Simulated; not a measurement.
What DFT gives for Zn3Sb2

```
CELL_PARAMETERS angstrom
4.63126 -0.00078 0.00027
-2.31631 4.01124 0.00046
0.00043 0.00109 7.32183
ATOMIC_POSITIONS crystal
Zn 0.35840 0.70573 0.63931
Zn 0.67474 0.33192 0.38499
Sb 0.29878 0.66220 0.22384
Sb 0.66494 0.34961 0.76543
Zn 0.99496 0.01211 0.01684
```

Level: r2SCAN, no spin polarisation; 500 eV; 5×5×3 (shifted by 0, 0, 0.5 steps) mesh; fermi-dirac occupations (width 0.1 eV); the program, fixed geometry.

- Stress: The pressure is -6.7 GPa (compression positive), so with the atoms held at these fractions the cell would first shrink. The principal stresses -7.8, -7.3, -4.8 GPa differ, so its shape would change too.
- At the Fermi level: It is a metal, with about 1.8 states/eV a cell as the mean within 0.25 eV of the Fermi level, mostly Sb p (71 %) and Zn s (18 %).
- Forces: The largest is on Zn1: 0.30 eV/Å, components (-0.12, -0.22, -0.17). It makes 149° with the line to a nearest neighbour, Sb4 at 2.74 Å, pointing away from it.
- Formation energy: 0.20 eV an atom against the elements' usual phases (free molecules for gases, crystals otherwise, with no correction for O₂ or N₂), so at this geometry it isn't bound against them. Relaxing would lower it.

Origin: a known structure type with other elements, at an estimated volume, so it need not be a known compound. Caveats: the k mesh is coarse if the cell is a metal.

Timing: the run behind this (5 atoms in its input) took 53 s (wall time) on one thread of Arm Neoverse V2. Launch command: `dft run input.yaml --threads 1 --pin off --max-ram 2560MiB --backend cpu --events-out ev --progress --plain --runs-dir out`. The host was shared with other jobs. The program was a development build.
